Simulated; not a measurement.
# Density of states of GaP

```cif
data_structure
_symmetry_space_group_name_H-M 'P6_3mc'
_symmetry_Int_Tables_number 186
_cell_length_a 3.8815
_cell_length_b 3.8815
_cell_length_c 6.3955
_cell_angle_alpha 90.000
_cell_angle_beta 90.000
_cell_angle_gamma 120.000
_cell_volume 83.45
loop_
_atom_site_label
_atom_site_type_symbol
_atom_site_symmetry_multiplicity
_atom_site_Wyckoff_symbol
_atom_site_fract_x
_atom_site_fract_y
_atom_site_fract_z
_atom_site_occupancy
Ga1 Ga 2 b 0.33333 0.66667 0.00096 1
P1 P 2 b 0.33333 0.66667 0.37504 1
```

The runs use the primitive cell with vectors (3.882, 0.000, 0.000), (-1.941, 3.361, 0.000), (0.000, 0.000, 6.396) Å, to which the k mesh refers.

The cell was built from the wurtzite type and relaxed in the same program, and has space group P6_3mc; it needn't be a known or the stable phase.

Level of theory: DFT, PBE, all-electron LAPW, scalar-relativistic.

The runs use a Γ-centred 10×10×6 k mesh, Fermi–Dirac smearing of 0.08 eV, basis error target 1 meV/atom, no spin polarisation.

States per eV and cell, averaged over 0.4 eV, from -9.7 to 4.1 eV, with energies (bin centres) from the valence-band top; empty bins are left out. The partial columns, the largest 4 alone, are projections on Löwdin-orthogonalised atomic shells (those that the program's projection atoms carry: the occupied ones and, for some elements, an empty d or f shell; other empty shells have no column), summed over atoms of an element. Weights on diffuse s and p shells depend on that basis and aren't pure angular character.

```
E (eV)  total  P 3p  Ga 4p  Ga 4s  P 3s
  -9.6   2.25  0.03   0.59   0.09  1.46
  -6.8   0.29  0.13   0.02   0.13  0.00
  -6.4   2.98  1.35   0.20   1.31  0.09
  -6.0   1.65  0.74   0.16   0.60  0.12
  -5.6   1.43  0.65   0.14   0.48  0.15
  -5.2   0.95  0.43   0.10   0.29  0.12
  -4.8   0.68  0.32   0.07   0.19  0.10
  -4.4   0.62  0.31   0.10   0.13  0.08
  -4.0   1.53  0.84   0.48   0.12  0.07
  -3.6   1.56  0.88   0.48   0.12  0.07
  -3.2   2.06  1.21   0.65   0.11  0.06
  -2.8   2.31  1.41   0.72   0.09  0.05
  -2.4   2.94  1.88   0.89   0.09  0.05
  -2.0   3.21  2.14   0.93   0.07  0.04
  -1.6   3.65  2.54   0.99   0.05  0.03
  -1.2   2.28  1.65   0.55   0.03  0.02
  -0.8   1.18  0.90   0.24   0.01  0.00
  -0.4   0.58  0.47   0.09   0.00  0.00
   0.0   0.09  0.08   0.01   0.00  0.00
   1.6   0.30  0.05   0.09   0.08  0.05
   2.0   1.49  0.29   0.44   0.40  0.22
   2.4   2.77  0.62   0.78   0.72  0.37
   2.8   3.04  0.80   0.83   0.73  0.34
   3.2   1.69  0.53   0.38   0.43  0.16
   3.6   1.68  0.43   0.64   0.23  0.10
   4.0   3.81  0.86   1.72   0.36  0.25
```

Task: Which of the resolved shells contributes most in the top eV of the valence band?

Result: P 3p, with 79 % of all states there; Ga 4p follows with 19 %.

Cost: the run behind this (4 atoms in its input) needed 1.9 min (wall time) on one thread (processor not recorded). The program was a development build.
